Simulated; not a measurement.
All numbers below come from an electronic-structure code, DFT PBE, scalar-relativistic, plane waves, PAW. Settings: cutoff 420 eV, Γ-centred meshes spaced at most about 0.3 Å⁻¹, and about 0.25 Å⁻¹ or finer for metals (2π included), Gaussian smearing. No spin polarisation.

All energies are static (0 K, no zero-point motion).

Question: Order these relaxed structures of BeS4 by energy, lowest first, with the energy over the lowest of them.
A.

```cif
data_structure
_symmetry_space_group_name_H-M 'Cmmm'
_symmetry_Int_Tables_number 65
_cell_length_a 7.8309
_cell_length_b 10.4909
_cell_length_c 3.4033
_cell_angle_alpha 90.000
_cell_angle_beta 90.000
_cell_angle_gamma 90.000
_cell_volume 279.59
loop_
_atom_site_label
_atom_site_type_symbol
_atom_site_symmetry_multiplicity
_atom_site_Wyckoff_symbol
_atom_site_fract_x
_atom_site_fract_y
_atom_site_fract_z
_atom_site_occupancy
Be1 Be 2 a 0.00000 0.00000 0.00000 1
S1 S 4 h 0.85512 0.00000 0.50000 1
S2 S 4 i 0.50000 0.90790 0.00000 1
```

B.

```cif
data_structure
_symmetry_space_group_name_H-M 'I-43m'
_symmetry_Int_Tables_number 217
_cell_length_a 5.5260
_cell_length_b 5.5260
_cell_length_c 5.5260
_cell_angle_alpha 90.000
_cell_angle_beta 90.000
_cell_angle_gamma 90.000
_cell_volume 168.74
loop_
_atom_site_label
_atom_site_type_symbol
_atom_site_symmetry_multiplicity
_atom_site_Wyckoff_symbol
_atom_site_fract_x
_atom_site_fract_y
_atom_site_fract_z
_atom_site_occupancy
Be1 Be 2 a 0.00000 0.00000 0.00000 1
S1 S 8 c 0.22580 0.22580 0.22580 1
```

C.

```cif
data_structure
_symmetry_space_group_name_H-M 'Im-3m'
_symmetry_Int_Tables_number 229
_cell_length_a 5.5062
_cell_length_b 5.5062
_cell_length_c 5.5062
_cell_angle_alpha 90.000
_cell_angle_beta 90.000
_cell_angle_gamma 90.000
_cell_volume 166.94
loop_
_atom_site_label
_atom_site_type_symbol
_atom_site_symmetry_multiplicity
_atom_site_Wyckoff_symbol
_atom_site_fract_x
_atom_site_fract_y
_atom_site_fract_z
_atom_site_occupancy
Be1 Be 2 a 0.00000 0.00000 0.00000 1
S1 S 8 c 0.25000 0.25000 0.75000 1
```

D.

```cif
data_structure
_symmetry_space_group_name_H-M 'C2/m'
_symmetry_Int_Tables_number 12
_cell_length_a 7.3881
_cell_length_b 4.9051
_cell_length_c 6.2923
_cell_angle_alpha 90.000
_cell_angle_beta 106.455
_cell_angle_gamma 90.000
_cell_volume 218.69
loop_
_atom_site_label
_atom_site_type_symbol
_atom_site_symmetry_multiplicity
_atom_site_Wyckoff_symbol
_atom_site_fract_x
_atom_site_fract_y
_atom_site_fract_z
_atom_site_occupancy
Be1 Be 2 a 0.00000 0.00000 0.00000 1
S1 S 4 i 0.23810 0.00000 0.93590 1
S2 S 4 h 0.50000 0.19508 0.50000 1
```

E.

```cif
data_structure
_symmetry_space_group_name_H-M 'P4/mmm'
_symmetry_Int_Tables_number 123
_cell_length_a 5.0398
_cell_length_b 5.0398
_cell_length_c 3.3678
_cell_angle_alpha 90.000
_cell_angle_beta 90.000
_cell_angle_gamma 90.000
_cell_volume 85.54
loop_
_atom_site_label
_atom_site_type_symbol
_atom_site_symmetry_multiplicity
_atom_site_Wyckoff_symbol
_atom_site_fract_x
_atom_site_fract_y
_atom_site_fract_z
_atom_site_occupancy
Be1 Be 1 c 0.50000 0.50000 0.00000 1
S1 S 4 k 0.25352 0.25352 0.50000 1
```

Answer: A (0 meV/atom), D (32 meV/atom), E (92 meV/atom), B (350 meV/atom), C (378 meV/atom). Forms: A Cmmm; D C2/m; E P4/mmm; B I-43m; C Im-3m. Counting S atoms around Be (those within 1.25 times the shortest such distance or 1.15 times the sum of covalent radii, 1.27 where that leaves under three; a plus sign parts nearer from farther groups; the shortest distance is added where it exceeds 1.18 times the sum of covalent radii): A has Be 4; D has Be 2; E has Be 8 from 2.4 Å; B has Be 4+4; C has Be 8 from 2.4 Å. A holds S–S pairs (shortest 1.93 Å); D holds S–S pairs (shortest 1.91 Å) (bonds between like non-metal atoms; other contacts aren't counted). All come from invented guesses. Even the lowest of the cells shown lies +0.19 eV/atom against the elements.

For metals, differences of a few meV/atom aren't resolved. No dispersion correction is applied, so the spacing and binding between layers, chains or molecules are poorly described (Cmmm, C2/m, I-43m), and this can change margins and order among such cells. Cells relaxed within their symmetry can be saddle points. Some types were kept out of the candidates beforehand, so the set may lack a known form.
